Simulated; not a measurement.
Structure: CdSiN₂ as one 4-atom ordering (P3m1) on the wurtzite lattice, at its r2SCAN minimum. The symmetry is P3m1 (No. 156, trigonal); conventional cell a = 3.117 Å, c = 5.745 Å, 12.09 Å³ an atom. Around Cd lie 4 N at 2.15–2.29 Å; around Si lie 4 N at 1.62–1.91 Å; around N lie 3 Si at 1.91 Å and 1 Cd at 2.29 Å; around N lie 1 Si at 1.62 Å and 3 Cd at 2.15 Å.

```
CELL_PARAMETERS angstrom
3.11732 0.00000 0.00000
-1.55866 2.69968 0.00000
0.00000 0.00000 5.74459
ATOMIC_POSITIONS crystal
Cd 0.33333 0.66667 0.01073
Si 0.66667 0.33333 0.52360
N 0.33333 0.66667 0.40993
N 0.66667 0.33333 0.80574
```

The questions ask for values computed with a plane-wave code on this geometry. Simulation only: non-magnetic, and no claim that this is the phase found in nature.

Given (12×12×4 mesh): With r2SCAN the gap closes, the bands meeting at Γ.

Question: Estimate the gap with PBE+SOC on 12×12×4.

Answer: With PBE+SOC the bands overlap by 0.01 eV (counted from 1, band 34 peaks at Γ and band 35 bottoms out at Γ–A (0.20 of the way from Γ)): no gap. Spin-orbit coupling itself accounts for 0.00 eV.

Question: Estimate the gap with HSE06+SOC on 6×6×4.

Answer: The HSE06+SOC gap is direct at Γ: 0.64 eV. Spin-orbit coupling itself accounts for 0.00 eV.

Question: Roughly how does the cost of the HSE06 run (6×6×4) compare with r2SCAN's (12×12×4)?

Answer: About 6 times as much (2.7 core-minutes against 25 core-seconds, on 2 threads of Arm Neoverse V1 (shared host)).

Question: What do these levels agree on?

Answer: For gaps to 0.1 eV, spin-orbit coupling (up to 0.01 eV here) can be left out. The levels disagree on the kind of gap: direct with HSE06, HSE06+SOC; zero gap with r2SCAN; no gap with LDA, PBE, PBE+SOC.

Only the levels marked +SOC include spin-orbit coupling.

Where an edge lies off the special points, it is a point of the mesh or the k point where a search put PBE's edge or least direct gap, reused for the other functionals, whose own edges may lie a little apart.

The meshes of the hybrids are coarse, so their gaps aren't converged to the digits shown.
